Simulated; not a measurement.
Method: DFT PBE, scalar-relativistic, plane waves, PAW. All cells share a 420 eV cutoff and Γ-centred k meshes spaced at most about 0.3 Å⁻¹ (about 0.25 or finer for metals, 2π included). No spin polarisation.

All energies are static (0 K, no zero-point motion).

Compare these two cells of Bi3O, each relaxed at this level.

A.

```
Bi O
1.0
     3.33840    0.00000    0.00000
     0.00000    3.33840    0.00000
     0.00000    0.00000    8.73477
Bi O
3 1
Cartesian
  1.6692 1.6692 7.1967
  0.0000 0.0000 4.3674
  1.6692 1.6692 1.5381
  0.0000 0.0000 0.0000
```

B.

```
Bi O
1.0
     3.65300    2.10906    2.68417
    -3.65300    2.10906    2.68417
     0.00000   -4.21813    2.68417
Bi O
3 1
Direct
  0.03443 0.52713 0.59858
  0.52713 0.59858 0.03443
  0.59858 0.03443 0.52713
  0.33967 0.33967 0.33967
```

**Question.** Which form is favoured at zero pressure, and by what margin per atom?

**Answer.** B is lower, by 178 meV/atom. A has space group P4/mmm (No. 123), 24.3 Å³/atom and no gap on its mesh; B has space group R3 (No. 146), 31.0 Å³/atom and no gap. Counting Bi atoms around O (those within 1.25 times the shortest such distance or 1.15 times the sum of covalent radii; the shortest distance is added where it is long for a bond), A has O 8 from 2.8 Å and B has O 3. The lower one is the more open, so pressure narrows the difference. In A, Bi on a site of symmetry 4mm is surrounded by 4 O at 2.82 Å, 1 Bi at 3.08 Å, 4 Bi at 3.34 Å and 4 Bi at 3.68 Å; Bi on a site of symmetry 4/mmm has 4 Bi at 3.34 Å and 8 Bi at 3.68 Å; O has 8 Bi at 2.82 Å and 4 O at 3.34 Å. In B, Bi is surrounded by 1 O at 2.28 Å and 2 Bi at 3.16 Å; around O lie 3 Bi at 2.28 Å. Origin: A, invented; B, invented, then shaken at random and relaxed again.

These runs have no spin–orbit coupling, which can matter for Bi. In P4/mmm, R3 an odd number of electrons in the primitive cell allows no gap without spin; a larger cell or a magnetic state could open one. Cells relaxed within their symmetry can be saddle points.
